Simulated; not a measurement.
Method: DFT PBE, scalar-relativistic, plane waves, PAW. Cutoff 420 eV, Γ-centred meshes of about 0.25 Å⁻¹ or finer for metals and 0.3 Å⁻¹ for insulators (2π included), Gaussian smearing. No spin polarisation.

Structures of In₂Sb₃O, relaxed with PBE:

A.

```cif
data_structure
_symmetry_space_group_name_H-M 'P-3m1'
_symmetry_Int_Tables_number 164
_cell_length_a 4.3810
_cell_length_b 4.3810
_cell_length_c 11.1857
_cell_angle_alpha 90.000
_cell_angle_beta 90.000
_cell_angle_gamma 120.000
_cell_volume 185.92
loop_
_atom_site_label
_atom_site_type_symbol
_atom_site_symmetry_multiplicity
_atom_site_Wyckoff_symbol
_atom_site_fract_x
_atom_site_fract_y
_atom_site_fract_z
_atom_site_occupancy
In1 In 2 c 0.00000 0.00000 0.17827 1
Sb1 Sb 2 d 0.66667 0.33333 0.66857 1
Sb2 Sb 1 b 0.00000 0.00000 0.50000 1
O1 O 1 a 0.00000 0.00000 0.00000 1
```

B.

```cif
data_structure
_symmetry_space_group_name_H-M 'P-4m2'
_symmetry_Int_Tables_number 115
_cell_length_a 3.8813
_cell_length_b 3.8813
_cell_length_c 10.4810
_cell_angle_alpha 90.000
_cell_angle_beta 90.000
_cell_angle_gamma 90.000
_cell_volume 157.89
loop_
_atom_site_label
_atom_site_type_symbol
_atom_site_symmetry_multiplicity
_atom_site_Wyckoff_symbol
_atom_site_fract_x
_atom_site_fract_y
_atom_site_fract_z
_atom_site_occupancy
In1 In 2 g 0.50000 0.00000 0.88449 1
Sb1 Sb 2 f 0.50000 0.50000 0.33408 1
Sb2 Sb 1 d 0.00000 0.00000 0.50000 1
O1 O 1 a 0.00000 0.00000 0.00000 1
```

With PBE the energies per atom relative to A are: B −38 meV.

Task: What do the differences become with r2SCAN (500 eV) at these PBE geometries?

Result: The order stays B < A.

```tsv
cell	group	coarse PBE screen (meV/atom, to 10)	PBE, fine mesh (meV/atom)	r2SCAN at the PBE cell (meV/atom)	r2SCAN pressure (GPa)	gap PBE (eV)	gap r2SCAN (eV)
A	P-3m1	0	0	0	-1.5	0.00	0.00
B	P-4m2	-70	-38	-18	-1.6	0.00	0.00
```

Energies count from A, gaps are read on the mesh, and pressure is positive in compression.

These runs have no spin–orbit coupling, which can matter for Sb. A magnetic state wasn't ruled out in cells without spin, among them P-4m2. B has imaginary phonons (to 74i cm⁻¹ on its k mesh, which matters in a metal), so it may be a saddle point. Other cells relaxed within their symmetry can be saddle points.

Wall times, where recorded: r2SCAN single point (2 runs, 6 atoms), 60 to 72 s each on one thread; PBE cell relaxation (2 runs, 6 atoms), 3.5 to 4.4 min each on one thread; PBE phonon run, 16 min on 3 threads. They ran on Arm Neoverse V1. Launch command of the longest: `dft run input.yaml --threads 3 --pin off --max-ram 7680MiB --backend cpu --events-out ev --progress --plain --runs-dir out`. Each time covers all that its run computed. The hosts were shared, so the times are rough. The program was a development build.
